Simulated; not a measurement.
# YbPd2P2: the cost of one run

Method: DFT PBE+U (U_eff = 6 eV on Yb 4f), scalar-relativistic, plane waves, PAW.

These runs use a low cutoff (300 eV) and a coarse mesh on purpose, to show what cheap settings give: their numbers aren't properties of the material.

## (1) The structure to begin with

The structure is tetragonal, space group I4/mmm (No. 139). Conventional cell: a = 4.100 Å, b = 4.100 Å, c = 9.720 Å, α = 90.00°, β = 90.00°, γ = 90.00°. Yb (site symmetry 4/mmm) has 8 P at 3.09 Å and 8 Pd at 3.18 Å as nearest neighbours. P (site symmetry 4mm) has 1 P at 2.15 Å and 4 Pd at 2.46 Å and 4 Yb at 3.09 Å as nearest neighbours. Pd (site symmetry -4m2) is surrounded by 4 P at 2.46 Å.

Structure file:

```cif
data_structure
_symmetry_space_group_name_H-M 'I4/mmm'
_symmetry_Int_Tables_number 139
_cell_length_a 4.1000
_cell_length_b 4.1000
_cell_length_c 9.7200
_cell_angle_alpha 90.000
_cell_angle_beta 90.000
_cell_angle_gamma 90.000
_cell_volume 163.39
loop_
_atom_site_label
_atom_site_type_symbol
_atom_site_symmetry_multiplicity
_atom_site_Wyckoff_symbol
_atom_site_fract_x
_atom_site_fract_y
_atom_site_fract_z
_atom_site_occupancy
Yb1 Yb 2 a 0.00000 0.00000 0.00000 1
P1 P 4 e 0.00000 0.00000 0.38941 1
Pd1 Pd 4 d 0.00000 0.50000 0.25000 1
```

## (2) Full relaxation

The input, input.yaml:

```yaml
crystal:
  lattice:
    - [-2.05, 2.05, 4.86]
    - [2.05, -2.05, 4.86]
    - [2.05, 2.05, -4.86]
  atoms:
    - { symbol: Yb, position: [0.0, 0.0, 0.0] }
    - { symbol: P, position: [0.38940881, 0.38940881, 0.0] }
    - { symbol: P, position: [0.61059119, 0.61059119, 0.0] }
    - { symbol: Pd, position: [0.75, 0.25, 0.5] }
    - { symbol: Pd, position: [0.25, 0.75, 0.5] }
basis:
  ecutwfc: 300
  ecutrho_ratio: 4
kpoints:
  mp_grid: { grid: [6, 6, 6] }
hamiltonian:
  xc: pbe
  hubbard: { sites: [{ species: Yb, l: f, u_eff: 6.0 }] }
scf:
  occupations: { method: gaussian, width: 0.05 }
output:
  forces: true
  stress: true
  eigenvalues: true
  populations: true
relax:
  f_tol: 0.01
  max_steps: 60
  cell: { stress_tol: 0.04 }
```

Command:

```
$ dft run input.yaml --threads 1 --pin off --max-ram 2560MiB --backend cpu --events-out ev --progress --plain --runs-dir out
```

**Question.** How long does this run take on 1 thread of Intel Xeon Platinum 8259CL at 2.50GHz (Skylake/Cascade Lake), shared host, and how much memory does it need?

About 2.2 min, with a peak of 0.52 GiB.
